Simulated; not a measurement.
## BaO2: the functional and the phonons

BaO2 in the CaC2 structure, in a typed cell, not relaxed.

```
CELL_PARAMETERS angstrom
-1.93500 1.93500 3.46500
1.93500 -1.93500 3.46500
1.93500 1.93500 -3.46500
ATOMIC_POSITIONS crystal
Ba 0.00000 0.00000 0.00000
O 0.39177 0.39177 0.00000
O 0.60823 0.60823 0.00000
```

DFT; PBE; all-electron PAW datasets (no frozen core) at 870 eV; k mesh 6×6×6; fixed occupations; no spin. Harmonic phonons by linear response, frequencies in cm⁻¹, imaginary ones marked i; at Γ the three translations are left out and no LO–TO term is added.

Caveats: coarse k mesh; atoms are off their rest positions.

At 17.30 Å³ an atom it gives top Γ mode (cm⁻¹) 857; lowest Γ mode (cm⁻¹) 120.

**Question.** Repeat with r2SCAN in the same cell, on the same kind of potentials and mesh (r2SCAN by finite displacements). What changes?

**Answer.** 
| functional | cutoff (eV) | volume (Å³/atom) | top Γ mode (cm⁻¹) | lowest Γ mode (cm⁻¹) |
| --- | --- | --- | --- | --- |
| r2SCAN in the same cell | 870 | 17.30 | 870 | 141 |
